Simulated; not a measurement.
# MgZnO4: the cost of one run

Program: an electronic-structure code. Level of theory: DFT PBE, scalar-relativistic, plane waves, PAW. These are calculated values, not measurements.

## 1. The structure to begin with

Symmetry: P4/mmm, No. 123, tetragonal system. The conventional cell has a = 3.435 Å, b = 3.435 Å, c = 4.930 Å, α = 90.00°, β = 90.00°, γ = 90.00°. Mg (site symmetry 4/mmm) is surrounded by 8 O at 2.16 Å. Zn (site symmetry 4/mmm) is surrounded by 8 O at 2.07 Å. Around O (site symmetry 2mm) lie 2 Zn at 2.07 Å and 2 Mg at 2.16 Å.

Coordinates:

```cif
data_structure
_symmetry_space_group_name_H-M 'P4/mmm'
_symmetry_Int_Tables_number 123
_cell_length_a 3.4351
_cell_length_b 3.4351
_cell_length_c 4.9302
_cell_angle_alpha 90.000
_cell_angle_beta 90.000
_cell_angle_gamma 90.000
_cell_volume 58.18
loop_
_atom_site_label
_atom_site_type_symbol
_atom_site_symmetry_multiplicity
_atom_site_Wyckoff_symbol
_atom_site_fract_x
_atom_site_fract_y
_atom_site_fract_z
_atom_site_occupancy
Mg1 Mg 1 a 0.00000 0.00000 0.00000 1
Zn1 Zn 1 d 0.50000 0.50000 0.50000 1
O1 O 4 i 0.50000 0.00000 0.73387 1
```

A structure generator made this guess: species swapped into a database cell of NaYF4 (P4/mmm, No. 123), with Mg on the Na sites, Zn on the Y sites and O on the F sites. The dimensions are guesses.

## 2. A first look at the guess

File input.yaml:

```yaml
crystal:
  lattice:
    - [3.43511853, 0.0, 0.0]
    - [0.0, 3.43511853, 0.0]
    - [0.0, 0.0, 4.93016175]
  atoms:
    - { symbol: Mg, position: [0.0, 0.0, 0.0] }
    - { symbol: Zn, position: [0.5, 0.5, 0.5] }
    - { symbol: O, position: [0.5, 0.0, 0.7338745] }
    - { symbol: O, position: [0.0, 0.5, 0.2661255] }
    - { symbol: O, position: [0.5, 0.0, 0.2661255] }
    - { symbol: O, position: [0.0, 0.5, 0.7338745] }
basis:
  ecutwfc: 420
kpoints:
  mp_grid: { grid: [6, 6, 4] }
hamiltonian:
  xc: pbe
scf:
  occupations: { method: gaussian, width: 0.1 }
  lower_state_search: "off"
output:
  forces: true
  stress: true
  eigenvalues: true
```

Launch:

```sh
dft run input.yaml --threads 1 --pin off --max-ram 2560MiB --backend cpu --events-out ev --progress --plain --runs-dir out
```

What time and memory should one allow on 1 thread of Intel Xeon Platinum 8488C (Sapphire Rapids), shared host?

About 2.1 s, with a peak of 0.4 GiB.
